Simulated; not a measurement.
The system is TiTe.

```xyz
2
Lattice="3.6311 0.0000 0.0000 0.0000 3.6311 0.0000 0.0000 0.0000 3.6311" Properties=species:S:1:pos:R:3 pbc="T T T"
Ti    0.0000    0.0000    0.0000
Te    1.8155    1.8155    1.8155
```

The cell comes from a database or a generator and needn't be the stable form of this composition.

| Property | Result |
| --- | --- |
| Program | unnamed code |
| Task | single point |
| Functional | PBE |
| Potentials or basis | all-electron LAPW, scalar-relativistic |
| Cutoff | 183 eV (chosen from the basis error) |
| Basis error allowed | 0.001 eV/atom |
| k mesh | 7 × 7 × 7 |
| Occupations | fermi-dirac, width 0.05 eV |
| Spin | no spin polarisation |

On this cell: pressure -11.1 GPa; largest force zero by symmetry; band gap on the k mesh none (metal or under the smearing width).

The same run follows on a disturbed copy (atoms moved at random, drawn with an rms of 0.05 Å):

```
Ti Te
1.0
     3.63109    0.00000    0.00000
     0.00000    3.63109    0.00000
     0.00000    0.00000    3.63109
Ti Te
1 1
Direct
  0.00906 0.00193 0.99742
  0.48858 0.50160 0.50026
```

**Question.** What does the disturbed cell give?

**Answer.** The energy (extrapolated to zero smearing) moves by +0.1 meV/atom; pressure -11.0 GPa; largest force 0.006 eV/Å; band gap on the k mesh none (metal or under the smearing width).

Forces on the atoms (eV/Å):
```
Ti  -0.006  0.000  0.001
Te   0.006  0.000 -0.001
```

Stress tensor (GPa, compression positive):
```
-10.89   0.01  -0.04
  0.01 -11.01   0.00
 -0.04   0.00 -11.01
```

Run times: of two timed runs behind this (PBE single point; inputs of 2 atoms), the shorter needed 9.3 s of wall time and the longer 1.8 min, on one thread of Arm Neoverse N1. Launch command: `dft run input.yaml --threads 1 --pin off --max-ram 3072MiB --backend cpu --events-out ev --progress --plain --runs-dir out`. The hosts were shared with other jobs. The program was a development build.
